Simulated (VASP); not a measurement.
# RbBr: G0W0 on PBE, by spin-orbit coupling

RbBr, Fm-3m (no. 225), 2 atoms in the cell.

| Spin-orbit coupling | Quasiparticle gap on the mesh (eV) | Gap of the starting point on the mesh (eV) | Quasiparticle gap at the zone centre (eV) | Starting gap at the zone centre (eV) | Correction of the gap between the band edges on the mesh (eV) | Time (s) |
|---|---|---|---|---|---|---|
| no | 6.76 | 4.36 | 6.76 | 4.36 | 2.40 | 23 |
| yes | 6.60 | 4.20 | 6.60 | 4.20 | 2.41 | 69 |

Limits: the gaps are those between levels on the mesh, so a band edge that lies off it isn't seen; an odd mesh misses the points of the zone boundary, where band edges often lie.

## Input of the first row

INCAR.step1:
```
SYSTEM = RbBr
PREC = Accurate ; ENCUT = 300
ISMEAR = 0 ; SIGMA = 0.05
LASPH = .TRUE. ; LREAL = .FALSE.
GGA = PE ; ALGO = Normal
EDIFF = 1E-8 ; NELM = 150
LWAVE = .TRUE. ; LCHARG = .FALSE.
KPAR = 4
```

INCAR.step2, as INCAR.step1 but for:
```
- ALGO = Normal
- NELM = 150
+ ALGO = Exact
+ NELM = 1
+ ISTART = 1
+ NBANDS = 152
+ LOPTICS = .TRUE.
```

INCAR.step3:
```
SYSTEM = RbBr
PREC = Accurate ; ENCUT = 300
ISMEAR = 0 ; SIGMA = 0.05
LASPH = .TRUE. ; LREAL = .FALSE.
GGA = PE ; ALGO = EVGW0
NBANDS = 152 ; NBANDSGW = 12
ENCUTGW = 100 ; NOMEGA = 96
PRECFOCK = Fast ; ISTART = 1
LWAVE = .FALSE. ; LCHARG = .FALSE.
NELMGW = 1 ; OMEGAMAX = 20
KPAR = 4
```

KPOINTS:
```
k-points
0
Gamma
  3 3 3
```

POSCAR:
```
RbBr
1.0
    0.0000000000      3.4270000000      3.4270000000
    3.4270000000      0.0000000000      3.4270000000
    3.4270000000      3.4270000000      0.0000000000
Rb Br
1 1
Direct
    0.0000000000      0.0000000000      0.0000000000
    0.5000000000      0.5000000000      0.5000000000
```

Commands (each step's output is kept before the next begins):
```
cat potpaw_PBE.64/Rb_sv_GW/POTCAR potpaw_PBE.64/Br_GW/POTCAR > POTCAR
cp INCAR.step1 INCAR
mpirun -np 4 vasp_std > vasp.out
cp INCAR.step2 INCAR
mpirun -np 4 vasp_std > vasp.out
cp INCAR.step3 INCAR
mpirun -np 4 vasp_std > vasp.out
```

Changes of the last row against the first:
```
(step 1)
+ LSORBIT = True
+ GGA_COMPAT = False
+ MAGMOM = 0 0 0 0 0 0
(step 2)
- NBANDS = 152
+ LSORBIT = True
+ GGA_COMPAT = False
+ MAGMOM = 0 0 0 0 0 0
+ NBANDS = 308
(step 3)
- NBANDS = 152
- NBANDSGW = 12
+ LSORBIT = True
+ GGA_COMPAT = False
+ MAGMOM = 0 0 0 0 0 0
+ NBANDS = 308
+ NBANDSGW = 24
- mpirun -np 4 vasp_std > vasp.out
+ mpirun -np 4 vasp_ncl > vasp.out
```

VASP 6.6.1 took 23 s on 4 cores (Intel Xeon Platinum 8488C (Sapphire Rapids)), a shared host.
